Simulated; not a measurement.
Computed with an electronic-structure code (plane waves, PAW, 420 eV cutoff): PBE, scalar-relativistic, no spin polarisation, 10×10×10 k-mesh, Gaussian smearing of 0.05 eV; PAW files: the program's generated set soft_2.

A crystal of composition XCu, relaxed at this level of theory, gives this pattern between 10° and 80°.

Cu Kα1 powder pattern (kinematic, no thermal factors).
| 2θ (°) | relative intensity |
| --- | --- |
| 27.25 | 3 |
| 38.91 | 100 |
| 56.20 | 16 |
| 63.56 | 1 |
| 70.47 | 32 |

Problem. Which lattice and cell does the pattern come from?

Solution. Cubic, space group Pm-3m (No. 221), a = 3.271 Å, b = 3.271 Å, c = 3.271 Å, α = 90.00°, β = 90.00°, γ = 90.00°. The line positions fix the lattice at most, not the space group, and lines under 1 % of the strongest aren't listed; this is the group of the computed cell.

A compound XCu has these computed properties.

```yaml
Band_gap: zero (metallic)
Density_of_states_at_the_Fermi_level: 1.7 states/(eV·atom)
Bader_charges: X 1.09; Cu -1.09 e
Formation_energy_from_the_elements_0_K_uncorrected: -0.12 eV/atom
Bulk_modulus_Birch–Murnaghan: 119 GPa
Pressure_derivative_B0′: 4.2
```

Sites: X on 1a, Cu on 1b.

Problem. Which element is X?
A. Zr
B. Sr
C. Nb
D. Y

Solution. A. X is Zr, so the compound is ZrCu.

This is a trial structure made by placing the elements on a prototype's sites, so it needn't be the stable form.

Run times: 8 of the runs behind this (PBE single point; inputs of 2 atoms) took 1.1 to 8.6 s of wall time each (median 1.2 s), on 2 threads of Arm Neoverse V1. Launch command: `dft run input.yaml --threads 2 --pin off --max-ram 2662MiB --backend cpu --events-out ev --progress --plain --runs-dir out`. The hosts were shared, and the program was a development build.
